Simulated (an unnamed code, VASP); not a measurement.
## Cross-check of Ga31As32H2 (V_Ga-H2) between VASP and the unnamed code

One calculation is typed for both programs; each brings its own data sets. How far apart do they land? The cell is taken from a series of runs on this material, whose earlier steps may have relaxed, scaled, displaced or heated it; both programs get it as it stands.

Main program and level: unnamed code; plane waves, with VASP 6.6.1 beside it; PBE.

### Step 1. The starting structure

The cell holds 65 atoms: 31 Ga, 32 As and 2 H. Cell: a = 11.487 Å, b = 11.487 Å, c = 11.487 Å, α = 90.0°, β = 90.0°, γ = 90.0°. It derives from GaAs (GaAs (F-43m)). Nearest the centre at fractional (0.500, 0.500, 0.500): H65 at 1.24 Å, H64 at 1.25 Å, As56 at 2.26 Å, As53 at 2.26 Å, As46 at 2.76 Å, As35 at 2.76 Å, Ga31 at 3.98 Å, Ga30 at 3.98 Å.

As a file:

```cif
data_structure
_symmetry_space_group_name_H-M 'P 1'
_symmetry_Int_Tables_number 1
_cell_length_a 11.4870
_cell_length_b 11.4870
_cell_length_c 11.4870
_cell_angle_alpha 90.000
_cell_angle_beta 90.000
_cell_angle_gamma 90.000
_cell_volume 1515.72
loop_
_atom_site_label
_atom_site_type_symbol
_atom_site_fract_x
_atom_site_fract_y
_atom_site_fract_z
_atom_site_occupancy
Ga1 Ga 0.00140 0.99980 0.99984 1
Ga2 Ga 0.00011 0.25138 0.25142 1
Ga3 Ga 0.25224 0.99916 0.25028 1
Ga4 Ga 0.25228 0.25025 0.99926 1
Ga5 Ga 0.99728 0.99977 0.49982 1
Ga6 Ga 0.00117 0.24937 0.75020 1
Ga7 Ga 0.25229 0.00036 0.74945 1
Ga8 Ga 0.24844 0.24365 0.50272 1
Ga9 Ga 0.99735 0.49977 0.99986 1
Ga10 Ga 0.00116 0.75014 0.24946 1
Ga11 Ga 0.24853 0.50266 0.24389 1
Ga12 Ga 0.25224 0.74929 0.00043 1
Ga13 Ga 0.00038 0.49978 0.49984 1
Ga14 Ga 0.00008 0.74819 0.74823 1
Ga15 Ga 0.24843 0.49690 0.75588 1
Ga16 Ga 0.24844 0.75588 0.49704 1
Ga17 Ga 0.50275 0.99977 0.99980 1
Ga18 Ga 0.50591 0.24523 0.24530 1
Ga19 Ga 0.75214 0.99969 0.25023 1
Ga20 Ga 0.75210 0.25005 0.99979 1
Ga21 Ga 0.50189 0.99979 0.49983 1
Ga22 Ga 0.51098 0.25351 0.74611 1
Ga23 Ga 0.75211 0.99985 0.74950 1
Ga24 Ga 0.74648 0.25660 0.50708 1
Ga25 Ga 0.50190 0.49980 0.99984 1
Ga26 Ga 0.51099 0.74609 0.25353 1
Ga27 Ga 0.74648 0.50698 0.25663 1
Ga28 Ga 0.75214 0.74946 0.99994 1
Ga29 Ga 0.50597 0.75423 0.75432 1
Ga30 Ga 0.74655 0.49250 0.74315 1
Ga31 Ga 0.74647 0.74291 0.49267 1
As32 As 0.12395 0.12249 0.37492 1
As33 As 0.12403 0.37491 0.12263 1
As34 As 0.37669 0.12338 0.12346 1
As35 As 0.36303 0.36006 0.36024 1
As36 As 0.12709 0.12471 0.87494 1
As37 As 0.12697 0.37459 0.62498 1
As38 As 0.37938 0.12521 0.62705 1
As39 As 0.37937 0.37262 0.87438 1
As40 As 0.12700 0.62495 0.37472 1
As41 As 0.12705 0.87484 0.12474 1
As42 As 0.37936 0.62696 0.12530 1
As43 As 0.37935 0.87434 0.37267 1
As44 As 0.12396 0.62467 0.87708 1
As45 As 0.12397 0.87709 0.62478 1
As46 As 0.36302 0.63942 0.63947 1
As47 As 0.37673 0.87606 0.87620 1
As48 As 0.62894 0.12552 0.37677 1
As49 As 0.62891 0.37667 0.12555 1
As50 As 0.87706 0.12536 0.12548 1
As51 As 0.87448 0.37569 0.37573 1
As52 As 0.62748 0.12397 0.87560 1
As53 As 0.61329 0.38579 0.61392 1
As54 As 0.87539 0.12625 0.62474 1
As55 As 0.87545 0.37479 0.87344 1
As56 As 0.61322 0.61382 0.38577 1
As57 As 0.62752 0.87560 0.12406 1
As58 As 0.87542 0.62467 0.12633 1
As59 As 0.87538 0.87324 0.37494 1
As60 As 0.62898 0.62287 0.87414 1
As61 As 0.62893 0.87406 0.62292 1
As62 As 0.87447 0.62381 0.62397 1
As63 As 0.87707 0.87418 0.87424 1
H64 H 0.44135 0.43507 0.43545 1
H65 H 0.44114 0.56430 0.56419 1
```

### Step 2. The unnamed code: single point, PBE

The unnamed code runs on its default PAW (the set named soft_2) files.

A single point takes one fixed geometry, so differences don't come from the geometry; what else differs is listed under the comparison.

input.yaml

```yaml
crystal:
  checkpoint: "../qm1.relax_smeared.run"
  host: checkpoint
basis:
  ecutwfc: 420
  xc_grid: 2
hamiltonian:
  xc: pbe
kpoints:
  mp_grid: { grid: [2, 2, 2], shift: [0.5, 0.5, 0.5] }
scf:
  occupations: { method: fermi_dirac, width: 0.01 }
  max_iter: 80
output:
  forces: true
  eigenvalues: true
  charged_corrections: { defect_position: [0.5, 0.5, 0.5] }
checkpoint:
  read: "../qm1.relax_smeared.run"
  write: "../qm1.point_neutral.run"
  compress: false
  write_wavefunctions: false
  write_every: 100000
magnetization:
  spin_polarized: true
  initial_magnetization: 1
  spin_locking: { lock_magnetization: hard }
```

Started as:

```
dft run input.yaml --threads 4 --pin off --max-ram 14131MiB --backend cpu --events-out ev --progress --plain --runs-dir out
```

Numbers of over 12 decimals in the logs are rounded to 6 here.

The program printed:

```text
checkpoint.read: neither the saved density nor the saved orbitals are used: the state is of another total charge, and does not settle where this run's electrons and spins go. The run starts from its atoms. Which states do: the manual's quickstart, A charge series.
crystal.checkpoint: the structure is that of <dir>, a `relax` run, at its step 7: its result, under pbe at a charge of -1 e; 65 atoms read, 0 with a starting moment; this deck's charge is 0 e; no density is read with it (checkpoint.read); crystal.structure_sha256 for this input is
Engine: dft, aarch64-unknown-linux-gnu
Pseudopotentials: kind: paw
Pseudopotential: Ga, paw, valence charge 13, recommended cutoff 420 eV (normal), Ga.paw
Pseudopotential: As, paw, valence charge 15, recommended cutoff 420 eV (normal), As.paw
Pseudopotential: H, paw, valence charge 1, recommended cutoff 420 eV (normal), H.paw
Functional definition: PBE
  parameter kappa = 0.804
  parameter beta = 0.066725
  exchange = pbe_x(kappa = kappa, mu = beta*pi^2/3)
  correlation = pbe_c(beta = beta)
Crystal: 65 atoms, lattice volume = 1515.719 Å³
Basis set: ecut = 420 eV, 29423 PW (Γ), exchange–correlation on 160×160×160 points (8 copies of the dense FFT grid, shifted against one another)
Bands: 532, of which v1, the nominal top of the filled ones, is band 443 counted from 1 (442 counted from 0)
Symmetry: 1 space group operations
Space group: P1 (ITA 1), of the structure as read, at distance tolerance 1.1e-4 Å
Magnetic group: BNS 1.1 (UNI 1), of the structure as read, at distance tolerance 1.1e-4 Å
k-points: 4 of 8 (time reversal used)
Non-local potential: Ga, projectors of the file, l = 0: 2, l = 1: 2, l = 2: 3, l = 3: 1
Non-local potential: As, projectors of the file, l = 0: 2, l = 1: 2, l = 2: 3, l = 3: 1
Non-local potential: H, projectors of the file, l = 0: 2, l = 1: 1
PAW form: soft (Blöchl's): semilocal exchange-correlation on the pseudo side does not see the compensation charge
PAW one-centre angular grid: Ga, 590 points (default); XC on 64 Gauss nodes
PAW one-centre angular grid: As, 590 points (default); XC on 64 Gauss nodes
PAW one-centre angular grid: H, 110 points (default); XC on 64 Gauss nodes
Initial density: superposition of atomic densities (chi_scale 0.1, normalization cell)
Starting moments: Σ|m| = 1 μB on 65 of 65 sites
Initial wavefunctions: pseudopotential atomic-orbital guess
Functional: x = pbe(κ = 0.804, μ = 0.219515), c = pbe(β = 0.066725)
iter 1 solved again at ethr=2.28e-3 eV; its pass at ethr=3.10e-3 eV (dr2=2.02e1 eV) is discarded
SCF iter   1: F=—  HF=-272726.013935 eV  |F-HF|=—  |Δ(HF+E_count)|=         —  Δρ=1.78e-2 (↑1.78e-2 ↓1.75e-2)  dr2=2.03e1  dr2_m=2.63e-2  M=1.000 μB ∫|m|=1.006 μB  β_m=0.30  ethr=2.28e-3  ⟨swp⟩=1.5  Hψ=18874  notcnv=0
preconditioner: auto → Resta (q_TF=auto, 2.494 Å⁻¹)  ε∞=3.7  [insulator: Δε(μ)=0.045 eV  Ē_g=13.778 eV  σ=0.010 eV  W_gap=0.81  n_scr=388 (ndim 8)  ℏωp=22.7 eV  f_vac=0.007  D(μ)=9.49/eV (n_scr^D=26)  ε∞_Penn≈3.7]
spin=Collinear: Resta preconditioning applied to the charge; magnetization (m = ρ↑ − ρ↓) channel mixes plain (no charge-response kernel on spin).
SCF iter   2: F=—  HF=-272723.410430 eV  |F-HF|=—  |Δ(HF+E_count)|=    2.60e0  Δρ=1.31e-2 (↑1.31e-2 ↓1.30e-2)  dr2=9.88e0  dr2_m=1.49e-2  M=1.000 μB ∫|m|=1.009 μB  β_m=0.60  ethr=2.28e-3  ⟨swp⟩=2.0  Hψ=4970  notcnv=0
SCF iter   3: F=—  HF=-272721.949449 eV  |F-HF|=—  |Δ(HF+E_count)|=    1.46e0  Δρ=3.23e-3 (↑3.23e-3 ↓3.15e-3)  dr2=7.21e-1  dr2_m=2.31e-4  M=1.000 μB ∫|m|=1.033 μB  β_m=0.57  ethr=1.12e-3  ⟨swp⟩=4.0  Hψ=5700  notcnv=0
SCF iter   4: F=—  HF=-272721.799265 eV  |F-HF|=—  |Δ(HF+E_count)|=   1.50e-1  Δρ=1.11e-3 (↑1.11e-3 ↓1.10e-3)  dr2=1.09e-1  dr2_m=2.84e-5  M=1.000 μB ∫|m|=1.044 μB  β_m=0.74  ethr=8.15e-5  ⟨swp⟩=2.2  Hψ=7282  notcnv=0  defer=672
SCF iter   5: F=—  HF=-272721.850512 eV  |F-HF|=—  |Δ(HF+E_count)|=   5.12e-2  Δρ=3.13e-4 (↑3.05e-4 ↓3.13e-4)  dr2=7.53e-3  dr2_m=3.00e-6  M=1.000 μB ∫|m|=1.048 μB  β_m=0.74  ethr=1.23e-5  ⟨swp⟩=2.0  Hψ=4648  notcnv=0  defer=672
SCF iter   6: F=—  HF=-272721.859590 eV  |F-HF|=—  |Δ(HF+E_count)|=   9.08e-3  Δρ=1.45e-4 (↑1.45e-4 ↓1.45e-4)  dr2=1.72e-3  dr2_m=5.92e-7  M=1.000 μB ∫|m|=1.049 μB  β_m=0.78  ethr=8.50e-7  ⟨swp⟩=2.0  Hψ=7088  notcnv=0  defer=672
SCF iter   7: F=—  HF=-272721.862149 eV  |F-HF|=—  |Δ(HF+E_count)|=   2.56e-3  Δρ=5.28e-5 (↑4.80e-5 ↓5.28e-5)  dr2=3.41e-4  dr2_m=9.41e-7  M=1.000 μB ∫|m|=1.048 μB  β_m=0.76  ethr=1.95e-7  ⟨swp⟩=2.0  Hψ=7088  notcnv=0  defer=672
SCF iter   8: F=—  HF=-272721.862381 eV  |F-HF|=—  |Δ(HF+E_count)|=   2.32e-4  Δρ=2.43e-5 (↑2.43e-5 ↓2.41e-5)  dr2=5.59e-5  dr2_m=1.01e-7  M=1.000 μB ∫|m|=1.048 μB  β_m=0.72  ethr=3.86e-8  ⟨swp⟩=2.0  Hψ=5838  notcnv=0  defer=672
[...]
k-point 3 ↓: bands = [... 439 lower, 6.7550, 6.9830, 7.1873, 7.3709, 8.4368, 8.8136, 9.1552, 9.1767, ... 85 higher]
```

The job ended after 8.8 min (4 threads of Arm Neoverse V2, shared host; peak memory 9 GiB).

### Step 3. VASP: single point, PBE

The same cell, functional, mesh and smearing now go to VASP, with its own data sets.

Lines of VASP's logs that name or quote its potential files are left out.

INCAR

```
SYSTEM = Ga31As32H2
PREC = Accurate
ENCUT = 400
EDIFF = 1E-06
NELM = 200
ISMEAR = -1
SIGMA = 0.01
LREAL = Auto
ALGO = Normal
GGA = PE
NBANDS = 328
ISPIN = 2
MAGMOM = 0 0 0 0 0 0 0 0 0 0 0 0 0 0 0 0 0 0 0 0 0 0.01 0 0 0 0.01 0 0 0 0 0 0.01 0.01 0.01 0 0.01 0.01 0.01 0.01 0.01 0.01 0.01 0.01 0.01 0.01 0 0.01 0.01 0.01 0.01 0.01 0.02 0.06 0.02 0.02 0.06 0.02 0.02 0.02 0.01 0.01 0.01 0.01 0 0
LORBIT = 11
LWAVE = .FALSE.
LCHARG = .FALSE.
ISIF = 2
ISYM = 0
NUPDOWN = 1
LASPH = .TRUE.
GGA_COMPAT = .FALSE.
```

POSCAR

```
Ga31As32H2
1.0
   11.4869895839      0.0000000000      0.0000000000
    0.0000000000      0.0000000000    -11.4869895839
    0.0000000000     11.4869895839      0.0000000000
Ga As H
31 32 2
Direct
    0.0014038399      0.9998022457      0.9998397212
    0.0001117951      0.2513800557      0.2514176531
    0.2522448914      0.9991587663      0.2502825228
    0.2522829828      0.2502470139      0.9992574345
    0.9972759105      0.9997695482      0.4998208093
    0.0011661368      0.2493699265      0.7502021454
    0.2522906545      0.0003640621      0.7494505080
    0.2484413895      0.2436506978      0.5027165946
    0.9973492464      0.4997650907      0.9998613040
    0.0011643481      0.7501377206      0.2494623380
    0.2485286648      0.5026573785      0.2438857500
    0.2522447067      0.7492887867      0.0004344358
    0.0003782057      0.4997805368      0.4998381993
    0.0000787800      0.7481880113      0.7482298634
    0.2484271859      0.4969002849      0.7558778880
    0.2484424791      0.7558764600      0.4970421535
    0.5027482942      0.9997677093      0.9998017790
    0.5059127626      0.2452272408      0.2453045708
    0.7521393637      0.9996883904      0.2502316851
    0.7521008012      0.2500539400      0.9997886824
    0.5018898023      0.9997913017      0.4998294078
    0.5109766274      0.2535099308      0.7461117664
    0.7521114474      0.9998499573      0.7495006176
    0.7464841675      0.2566025962      0.5070764030
    0.5019005871      0.4997972076      0.9998358909
    0.5109898367      0.7460871620      0.2535314890
    0.7464768074      0.5069826981      0.2566268304
    0.7521389309      0.7494582299      0.9999398049
    0.5059709525      0.7542311154      0.7543213869
    0.7465512587      0.4925029180      0.7431452079
    0.7464703945      0.7429127509      0.4926694662
    0.1239486384      0.1224948076      0.3749218803
    0.1240283620      0.3749134535      0.1226295877
    0.3766906251      0.1233806005      0.1234607743
    0.3630334220      0.3600584286      0.3602422386
    0.1270851636      0.1247088414      0.8749385134
    0.1269705026      0.3745883918      0.6249772860
    0.3793802818      0.1252091876      0.6270499702
    0.3793687080      0.3726157176      0.8743762657
    0.1270039479      0.6249535578      0.3747222473
    0.1270523304      0.8748384677      0.1247390166
    0.3793555354      0.6269647598      0.1253046272
    0.3793488775      0.8743395295      0.3726735986
    0.1239615336      0.6246740589      0.8770803846
    0.1239675488      0.8770932089      0.6247823831
    0.3630225422      0.6394166488      0.6394707273
    0.3767349075      0.8760629541      0.8762044352
    0.6289377049      0.1255159434      0.3767663785
    0.6289073408      0.3766663222      0.1255527275
    0.8770634789      0.1253567700      0.1254803746
    0.8744750327      0.3756890765      0.3757328592
    0.6274774826      0.1239730110      0.8756039928
    0.6132888117      0.3857900576      0.6139233014
    0.8753901975      0.1262479482      0.6247387791
    0.8754546096      0.3747909344      0.8734361376
    0.6132242963      0.6138158285      0.3857731957
    0.6275172711      0.8756023441      0.1240562225
    0.8754168762      0.6246673455      0.1263256271
    0.8753822283      0.8732373436      0.3749430718
    0.6289754947      0.6228747127      0.8741430782
    0.6289290923      0.8740567629      0.6229175306
    0.8744707815      0.6238132450      0.6239731628
    0.8770715683      0.8741833886      0.8742420943
    0.4413474975      0.4350735808      0.4354499245
    0.4411392219      0.5642973757      0.5641882747
```

KPOINTS

```
Points of the shifted mesh
8
Reciprocal
 0.2500000000  0.2500000000  0.2500000000 1
 0.2500000000  0.2500000000  0.7500000000 1
 0.2500000000  0.7500000000  0.2500000000 1
 0.2500000000  0.7500000000  0.7500000000 1
 0.7500000000  0.2500000000  0.2500000000 1
 0.7500000000  0.2500000000  0.7500000000 1
 0.7500000000  0.7500000000  0.2500000000 1
 0.7500000000  0.7500000000  0.7500000000 1
```

The projector-augmented-wave data sets are Ga_d, As and H (PBE family, release 64).

Started as:

```
export OMP_NUM_THREADS=3
mpirun -np 1 vasp_std
```

The program printed:

```text
[banner, memory and clock lines left out]
running    1 mpi-ranks, on    1 nodes
[...]
Offloading initialized ...    1 GPUs detected
[...]
LDA part: xc-table for (Slater+PW92), standard interpolation
 POSCAR, INCAR and KPOINTS ok, starting setup
[...]
entering main loop
       N       E                     dE             d eps       ncg     rms          rms(c)
DAV:   1     0.643413139347E+04    0.64341E+04   -0.19402E+05 10600   0.204E+03
DAV:   2     0.110521210552E+04   -0.53289E+04   -0.52158E+04 11416   0.586E+02
DAV:   3    -0.110765823978E+03   -0.12160E+04   -0.11292E+04 12392   0.203E+02
DAV:   4    -0.262835809942E+03   -0.15207E+03   -0.14886E+03 13000   0.652E+01
[...]
DAV:  16    -0.266285948187E+03   -0.11788E-04   -0.92311E-05 12112   0.490E-02    0.490E-03
DAV:  17    -0.266285953050E+03   -0.48631E-05   -0.41717E-05 12440   0.280E-02    0.295E-03
DAV:  18    -0.266285953830E+03   -0.78050E-06   -0.78496E-06  8664   0.134E-02
   1 F= -.26628595E+03 E0= -.26628488E+03  d E =-.213772E-02  mag=     1.0000
```

Hardware: 1 × NVIDIA H100 80GB HBM3 (shared with other runs) with 1 MPI rank × 3 threads of AMD EPYC 7R13 (Zen 3), shared host.

Parts of OUTCAR (step 3):

```text
  FREE ENERGIE OF THE ION-ELECTRON SYSTEM (eV)
  ---------------------------------------------------
  free  energy   TOTEN  =      -266.2859538301 eV

  energy  without entropy=     -266.2838161103  energy(sigma->0) =     -266.28488497

 magnetization (x)
# of ion       s       p       d       tot
------------------------------------------
    1       -0.001   0.002   0.001   0.002
    2       -0.001   0.001   0.001   0.002
    3       -0.001   0.002   0.001   0.003
    4       -0.001   0.002   0.001   0.003
    5       -0.001   0.002   0.001   0.003
    6       -0.001   0.001   0.001   0.002
    7       -0.001   0.002   0.001   0.003
    8       -0.000   0.002   0.001   0.003
    9       -0.001   0.002   0.001   0.003
   10       -0.001   0.001   0.001   0.002
   11       -0.000   0.002   0.001   0.003
   12       -0.001   0.002   0.001   0.003
   13       -0.000   0.001   0.001   0.002
[...]
--------------------------------------------------
tot         -0.000   0.548   0.046   0.594

[... 1 further part left out ...]
```

The run ends at a pressure of 0.05 GPa, with forces up to 0.29 eV/Å.

### Step 4. Side by side

Known differences besides the potentials themselves: VASP starts from the moments at which the unnamed code ended; the data sets hold 885 valence electrons in the unnamed code (on its default PAW (the set named soft_2) files) and 565 in VASP; the cutoff is 420 eV in the unnamed code and 400 eV in VASP (PREC = Accurate, projectors in real space); site moments are counted in spheres of each program's own size. Total energies have different zeros and are not compared.

The two programs side by side:

```
                             quantity  unnamed  VASP  difference
total moment, fixed by the input (μB)    1.00  1.00        0.00
                  moment on As56 (μB)    0.06  0.07       -0.01
                  moment on As53 (μB)    0.06  0.07        0.00
```

Forces on 8 of the 65 atoms, those with the largest forces and the largest differences (eV/Å; atoms numbered as in POSCAR):

```
atom         unnamed x, y, z            VASP x, y, z
Ga17    -0.168, 0.002, 0.001    -0.168, 0.002, 0.002
Ga22    -0.213, 0.042, 0.041    -0.215, 0.043, 0.044
Ga26  -0.215, -0.041, -0.043  -0.217, -0.044, -0.044
As35    0.008, 0.002, -0.004   -0.039, -0.040, 0.039
As53   0.135, -0.112, -0.110   0.121, -0.127, -0.127
As56     0.137, 0.112, 0.112     0.123, 0.130, 0.128
 H64    0.111, 0.114, -0.114    0.168, 0.166, -0.167
 H65    0.113, -0.114, 0.115    0.171, -0.168, 0.168
```

The forces differ by 13 meV/Å r.m.s., which is 25.0 % of the r.m.s. force of 0.051 eV/Å (both taken over all components).

### Step 5. Results

```yaml
r_m_s_force_difference_single_point_pbe: 13 meV/Å
```

In words: The r.m.s. force difference is 13 meV/Å (single point, PBE), beyond the 12 meV/Å picked in this series as the mark of a large difference. The data sets hold unlike numbers of valence electrons (885 in the unnamed code and 565 in VASP), so part of the differences may come from the potentials. What causes the difference of the single point, PBE pair stays open here. How closely two codes agree says nothing of how well the functional describes the real material.

[Lines on the potential files, build, host, timing and source positions are cut from VASP's logs without a mark.]

[Logs are printed without paths, hosts, clocks, repeated set-up lines and the standing remarks that a program may print on its own settings, such as how far it seeks lower states.]

[Hosts, paths, dates, database ids (printed as entryN), source tags and the programs' standing remarks are cut or masked in the printed files.]

[VASP runs that did not converge can be left out without a line of their own.]
